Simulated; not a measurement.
The elements of this relaxed trial crystal are hidden behind letters.

```
lattice vectors (Å)
   5.1111    0.0000    0.0000
  -2.5555    4.4263    0.0000
   0.0000    0.0000    8.8130
fractional positions
X 0.3333 0.6667 0.8179
X 0.3333 0.6667 0.1821
X 0.6667 0.3333 0.1821
X 0.6667 0.3333 0.8179
Z 0.3333 0.6667 0.5000
Z 0.6667 0.3333 0.5000
Z 0.0000 0.0000 0.5000
```

All numbers below come from DFT PBE, scalar-relativistic, plane waves, PAW. The final run on the 7-atom cell used 420 eV, a Γ-centred 6×6×4 mesh, 0.10 eV smearing and no spin polarisation.

```
Space group                              : P6/mmm (No. 191)
Conventional cell                        : a = 5.111 Å, c = 8.813 Å
Volume per atom                          : 28.48 Å³
Density                                  : 5.77 g/cm³
Energy over the elements                 : +0.28 eV/atom
Gap on the 6×6×4 mesh of the 7-atom cell : 0 eV (a metal)
```

Energies are uncorrected and count from the elements' standard states at the same level.

Problem. X is a p-block element of period 5 and Z is a p-block element of period 4. Which elements are they?

Solution. X = Sn, Z = Ge, so the formula is Sn4Ge3. Density times volume gives a mean mass of 5.77 × 28.48/1.6605 = 99.0 u per atom, and this set has 99.0 u. Among the elements that the hints allow, noble gases aside, only these give it. Around Sn lie 1 Ge at 2.80 Å, 3 Sn at 2.95 Å and 1 Sn at 3.21 Å; Ge on a site of symmetry -6m2 is surrounded by 2 Sn at 2.80 Å and 6 Ge at 2.95 Å; Ge on a site of symmetry 6/mmm is surrounded by 6 Ge at 2.95 Å.

A structure relaxed within its symmetry needn't be a true minimum. Another cell of the same search, in R-3m, lies 134 meV/atom lower, so this cell isn't the stable form at this level.

Run times: 3 of the runs behind this (PBE cell relaxation; inputs of 7 atoms) needed 11 s to 3.9 min of wall time each, on one thread of AMD EPYC 9R45 (Zen 5). Launch command: `dft run input.yaml --threads 1 --pin off --max-ram 2560MiB --backend cpu --events-out ev --progress --plain --runs-dir out`. The hosts were shared, so the times are rough. The program was a development build.
